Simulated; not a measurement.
**LaBr3 (BiF3 type): equation of state and elastic constants**

The task here is to estimate one member of a computed series from the others.

Computed with an electronic-structure code (DFT PBE, scalar-relativistic, plane waves, PAW, unless a step's input says otherwise).

1 further run of the same task is left out (it didn't finish). Runs told in other sessions of the task aren't counted.

**The system as given**

It takes space group Fm-3m (No. 225, cubic). Conventional cell: a = 7.583 Å, b = 7.583 Å, c = 7.583 Å, α = 90.00°, β = 90.00°, γ = 90.00°. La (site symmetry m-3m) has 8 Br at 3.28 Å in its first shell of neighbours. Around Br (site symmetry m-3m) lie 8 Br at 3.28 Å. Br (site symmetry -43m) has 4 La at 3.28 Å and 4 Br at 3.28 Å in its first shell of neighbours.

Coordinates:

```cif
data_structure
_symmetry_space_group_name_H-M 'P 1'
_symmetry_Int_Tables_number 1
_cell_length_a 5.3619
_cell_length_b 5.3619
_cell_length_c 5.3619
_cell_angle_alpha 60.000
_cell_angle_beta 60.000
_cell_angle_gamma 60.000
_cell_volume 109.01
loop_
_atom_site_label
_atom_site_type_symbol
_atom_site_fract_x
_atom_site_fract_y
_atom_site_fract_z
_atom_site_occupancy
La1 La 0.00000 0.00000 0.00000 1
Br1 Br 0.50000 0.50000 0.50000 1
Br2 Br 0.25000 0.25000 0.25000 1
Br3 Br 0.75000 0.75000 0.75000 1
```

This cell comes from an earlier session at PBE: 27.252 Å³/atom at -0.01 GPa, on a 8×8×8 mesh.

Volume factors to run: 0.980, 1.020, 0.960, 1.040, 1.070, 1.100, 0.945.

The first run:

input.yaml reads:

```yaml
crystal:
  lattice:
    - [0.0, 3.7660222917, 3.7660222917]
    - [3.7660222917, 0.0, 3.7660222917]
    - [3.7660222917, 3.7660222917, 0.0]
  atoms:
    - { symbol: La, position: [0.0, 0.0, 0.0] }
    - { symbol: Br, position: [0.5, 0.5, 0.5] }
    - { symbol: Br, position: [0.25, 0.25, 0.25] }
    - { symbol: Br, position: [0.75, 0.75, 0.75] }
basis:
  ecutwfc: 420
  ecutrho_ratio: 4
kpoints:
  mp_grid: { grid: [8, 8, 8] }
hamiltonian:
  xc: pbe
scf:
  occupations: { method: gaussian, width: 0.05 }
output:
  forces: true
  stress: true
  eigenvalues: true
```

On the command line:

```bash
dft run input.yaml --threads 2 --pin off --max-ram 2662MiB --backend cpu --events-out ev --progress --plain --runs-dir out
```

Among the steps run: Volume × 0.980; At 1.020 of the relaxed volume; Scaling the volume by 0.960; At 1.040 of the relaxed volume; At 1.070 of the relaxed volume; At 1.100 of the relaxed volume; At 0.945 of the relaxed volume.

One of the session's tables, all rows but one given; the rest of the session is left out.

It belongs to the step «The fit». 

```
volume (Å³/atom)  energy (meV/atom)  pressure (GPa)  gap (eV)
          25.753              13.68            3.09      2.00
          26.162               7.00            2.15      1.94
          26.707               1.67            1.01      1.86
          27.252               0.00           -0.01      1.79
          27.797               1.62           -0.92      1.72
          28.342               6.17           -1.74      1.65
          29.159                  ?               ?         ?
          29.977              34.45           -3.69      1.45
```

Estimate the missing values for volume (Å³/atom) = 29.159.

Worked estimate for «energy (meV/atom)». A straight line through the neighbours (28.342, 6.17) and (29.977, 34.45) gives 6.17 + (34.45 − 6.17) × (29.159 − 28.342) / (29.977 − 28.342) = 20.30; a parabola fitted to 3 rows on both sides gives 17.56.

**Answer.** energy (meV/atom): 17.82; pressure (GPa): -2.80; gap (eV): 1.55. In «energy (meV/atom)» the line misses by +2.48 and the parabola by -0.26.

Wall-clock times with 4 atoms in the input, where recorded: PBE single point (8 runs), 1.6 to 15 s each; PBE elastic-constant run, 47 s. They ran on 2 threads of Arm Neoverse V2. The times give a sense of scale, and aren't a controlled comparison. The hosts were shared, and the program was a development build.
